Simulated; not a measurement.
## LuSe in the zincblende structure

Computed with an electronic-structure code (plane waves, PAW, 500 eV cutoff): r²SCAN, scalar-relativistic, no spin polarisation, 10×10×10 k-mesh, Gaussian smearing of 0.05 eV. The datasets are the program's generated set soft_2.

```yaml
crystal:
  lattice:
    - [0.00000, 3.10521, 3.10521]
    - [3.10521, 0.00000, 3.10521]
    - [3.10521, 3.10521, 0.00000]
  atoms:
    - { symbol: Lu, position: [0.00000, 0.00000, 0.00000] }
    - { symbol: Se, position: [0.25000, 0.25000, 0.25000] }
```

The start was a prototype's sites filled with these elements. The Crystallography Open Database lists the compound in space group Fm-3m (rock salt), so this is a trial structure.

The cell above was scaled in volume, its shape and atoms being fixed by the lattice's symmetry. Energies are counted from the cell above.

The cell is relaxed to zero pressure at this level.

```
V (Å³/atom)  ΔE (meV/atom)  P from the stress (GPa)
     28.744           9.91                     2.72
     29.343           2.38                     1.30
     29.942           0.00                     0.00
     30.540           2.26                    -1.19
     31.139           8.73                    -2.25
     32.037          24.96                    -3.51
```

Problem. Do the energies and the pressures agree? Compare −ΔE/ΔV between neighbouring points (1 meV/Å³ = 0.1602 GPa) with the mean of their pressures.

Solution. 
```csv
interval (Å³/atom),−ΔE/ΔV (GPa),mean P (GPa)
28.74 to 29.34,2.0,2.0
29.34 to 29.94,0.6,0.6
29.94 to 30.54,-0.6,-0.6
30.54 to 31.14,-1.7,-1.7
31.14 to 32.04,-2.9,-2.9
```
They differ by 0.01 GPa at most.

Problem. What do the two routes give for V0, B0 and B0′?

Solution. A third-order Birch–Murnaghan fit of the energies: V0 = 29.93 Å³/atom, B0 = 62 GPa, B0′ = 5.1. A polynomial of P in ln V, with B = −dP/d ln V at P = 0: V0 = 29.94 Å³/atom, B0 = 63 GPa, B0′ = 3.9. The two B0′ disagree, so these points don't fix it: the range is narrow, and mesh and smearing noise enter a third derivative strongly.

B0·V0 = 62.0 GPa × 29.93 Å³ = 11.58 eV/atom sets the scale: near the minimum ΔE ≈ ½ B0 V0 x², with x = V/V0 − 1, and a pressure of 0.6 GPa squeezes the volume by about 1 %. At the ends of the curve: x = −4.0 % predicts 9.1 meV/atom and the run gives 9.9; x = +7.0 % predicts 28.6 meV/atom and the run gives 25.0. The lopsidedness is anharmonic: atoms resist being pushed together more than being pulled apart.

Scalar-relativistic only: spin–orbit splittings of the heavy atoms' levels are missing. The cell is a metal with an odd number of electrons, and spin polarisation wasn't tried.

Cost: 6 of the runs behind this (r2SCAN single point; inputs of 2 atoms) took 8.6 to 42 s of wall time each (median 9.5 s), on 2 threads of Arm Neoverse V2. Launch command: `dft run input.yaml --threads 2 --pin off --max-ram 2662MiB --backend cpu --events-out ev --progress --plain --runs-dir out`. The hosts were shared with other jobs. The program was a development build.
